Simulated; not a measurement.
The cell below belongs to a search over invented structures; it isn't taken from experiment.

Input and command of a plane-wave DFT calculation:

```yaml
crystal:
  lattice:
    - [2.875, -4.825, 0.0]
    - [2.875, 4.825, 0.0]
    - [-2.06061571, 0.0, 5.36808745]
  atoms:
    - { symbol: Na, position: [0.583, 0.417, 0.75] }
    - { symbol: Na, position: [0.417, 0.583, 0.25] }
    - { symbol: Na, position: [0.25, 0.75, 0.75] }
    - { symbol: Na, position: [0.75, 0.25, 0.25] }
    - { symbol: Ti, position: [0.083, 0.917, 0.25], spin: 1.0 }
    - { symbol: Ti, position: [0.917, 0.083, 0.75], spin: 1.0 }
    - { symbol: O, position: [0.167, 0.333, 0.5] }
    - { symbol: O, position: [0.667, 0.833, 0.0] }
    - { symbol: O, position: [0.333, 0.167, 0.0] }
    - { symbol: O, position: [0.833, 0.667, 0.5] }
    - { symbol: O, position: [0.0, 0.5, 0.0] }
    - { symbol: O, position: [0.5, 0.0, 0.5] }
basis:
  ecutwfc: 420
kpoints:
  mp_grid: { grid: [3, 3, 2] }
hamiltonian:
  xc: pbe
scf:
  occupations: { method: gaussian, width: 0.15 }
  lower_state_search: "off"
output:
  forces: true
  stress: true
  eigenvalues: true
  populations: true
magnetization:
  spin_polarized: true
relax:
  adjacent_minimum: "off"
  f_tol: 0.08
  max_steps: 16
  cell: { stress_tol: 0.8 }
```

```bash
dft run input.yaml --threads 1 --pin off --max-ram 2560MiB --backend cpu --events-out ev --progress --plain --runs-dir out
```

Processor: Intel(R) Xeon(R) Processor @ 2.50GHz (Skylake/Cascade Lake), 1 thread, on a host shared with other jobs.

**Question.** How long does it run, and how much memory does it take?

**Answer.** About 2.3 min, peak memory 0.54 GiB. It solves 61 bands at 8 k points (after reduction by symmetry) with about 2601 plane waves (on the last cell), in 62 SCF iterations over 7 ionic steps.
